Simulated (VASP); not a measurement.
# Settings for GaN: ion-clamped dielectric tensor

GaN, F-43m (no. 216), 2 atoms in the cell. LDA, ion-clamped dielectric tensor and Born charges; PAW potentials Ga_d, N (LDA set). VASP 6.6.1.

Wanted: high-frequency dielectric tensor within 1 %; Born charges within 0.02 e.

Geometry: relaxed with this functional.

POSCAR:
```
GaN
1.0
    0.0000000000      2.2312791306      2.2312791306
    2.2312791306      0.0000000000      2.2312791306
    2.2312791306      2.2312791306      0.0000000000
Ga N
1 1
Direct
    0.0000000000      0.0000000000      0.0000000000
    0.2500000000      0.2500000000      0.2500000000
```

The series start from k mesh: 10x10x10; Plane-wave cutoff (eV): 520; SCF threshold (eV): 1e-8; Precision mode: Accurate; Method: perturbation theory (LEPSILON); Bands in all (NBANDS): default; Projectors in real space: False. Each series keeps the choices made before it, and each single choice may use up half of a tolerance.

## k mesh

| k mesh | High-frequency dielectric tensor | Born charges, largest deviation (e) |
|---|---|---|
| 6x6x6 | 6.423 | 0.040 |
| 8x8x8 | 5.918 | 0.008 |
| 10x10x10 | 5.786 | 0.002 |
| 12x12x12 | 5.745 | 0.000 |
| 16x16x16 (reference) | 5.726 | 0.000 |

Chosen: 12x12x12, the loosest value from which every tighter one stays within half of the tolerance.

## Plane-wave cutoff (eV)

| Plane-wave cutoff (eV) | High-frequency dielectric tensor | Born charges, largest deviation (e) | Time (s) |
|---|---|---|---|
| 320 | 5.799 | 0.016 | 89 |
| 400 | 5.75 | 0.004 | 110 |
| 460 | 5.744 | 0.001 | 114 |
| 520 | 5.745 | 0.000 | 121 |
| 640 (reference) | 5.745 | 0.000 | 264 |

Chosen: 400.

## SCF threshold (eV)

| SCF threshold (eV) | High-frequency dielectric tensor | Born charges, largest deviation (e) | Time (s) |
|---|---|---|---|
| 0.0001 | 5.754 | 0.002 | 61 |
| 1e-5 | 5.75 | 0.000 | 77 |
| 1e-6 | 5.75 | 0.000 | 85 |
| 1e-7 | 5.75 | 0.000 | 105 |
| 1e-8 (reference) | 5.75 | 0.000 | 110 |

Chosen: 0.0001.

## Precision mode

| Precision mode | High-frequency dielectric tensor | Born charges, largest deviation (e) | SCF iterations | Time (s) |
|---|---|---|---|---|
| Accurate | 5.754 | 0.000 | 69 | 61 |
| Normal | 5.753 | 0.000 | 70 | 31 |
| Single | 5.754 | 0.000 | 69 | 60 |

Chosen: Normal, the fastest of those that stay within half of the tolerance.

## Method

| Method | High-frequency dielectric tensor | Born charges, largest deviation (e) | SCF iterations | Time (s) |
|---|---|---|---|---|
| perturbation theory (LEPSILON) | 5.753 | 0.000 | 70 | 31 |
| LEPSILON with LPEAD | 5.721 | 0.021 | 41 | 28 |
| LEPSILON with LPEAD, IPEAD 2 | 5.697 | 0.021 | 41 | 28 |

Chosen: perturbation theory (LEPSILON); no other choice that stays within half of the tolerance saves 30 % of the time.

## Empty bands

| Empty bands | High-frequency dielectric tensor | Born charges, largest deviation (e) | SCF iterations |
|---|---|---|---|
| default | 5.753 | 0.000 | 70 |
| one | 5.752 | 0.002 | 87 |
| many | 5.749 | 0.002 | 64 |

Chosen: default.

## Projectors in real space

| Projectors in real space | High-frequency dielectric tensor | Born charges, largest deviation (e) | SCF iterations | Time (s) |
|---|---|---|---|---|
| False | 5.753 | 0.000 | 70 | 31 |
| Auto | 5.753 | 0.000 | 70 | 71 |

Chosen: False.

## All choices together

| Input | High-frequency dielectric tensor | Born charges, largest deviation (e) |
|---|---|---|
| program defaults, k mesh 6x6x6 (naive) | 6.418 | 0.036 |
| chosen settings | 5.753 | 0.005 |
| reference settings throughout | 5.726 | 0.000 |

The tolerance is met.

## The input

INCAR:
```
SYSTEM = GaN
PREC = Normal
ENCUT = 400
EDIFF = 1E-4
ISMEAR = 0
SIGMA = 0.02
LREAL = .False.
LASPH = .True.
ALGO = Normal
NELM = 120
LWAVE = .False.
LCHARG = .False.
GGA = CA
LEPSILON = .True.
KPAR = 2
```

KPOINTS:
```
Automatic mesh
0
Gamma
  12 12 12
  0 0 0
```

Commands:
```
cat potpaw_LDA.64/Ga_d/POTCAR potpaw_LDA.64/N/POTCAR > POTCAR
mpirun -np 2 vasp_std > vasp.out
```

Limits: differences of forces, stresses or dipoles magnify SCF noise, so a threshold of 1e-7 eV is safer than a looser one that happens to pass; the cell was relaxed beforehand at a higher cutoff and on a dense mesh; whether these settings would do for relaxing it wasn't tried.

The chosen input took VASP 6.6.1 31 s on 2 cores (Intel Xeon Platinum 8259CL @ 2.50GHz (Skylake/Cascade Lake)), a shared host.

## An input that fails: one k point for a small cell

It runs to its end, but against the unchanged starting input it is off by 28704 % in the high-frequency dielectric tensor, 40.840 e in the Born charges.

k mesh: 10 × 10 × 10 becomes 1 × 1 × 1.

Changes against the starting input:
```
- KPAR = 2
+ KPAR = 1
```
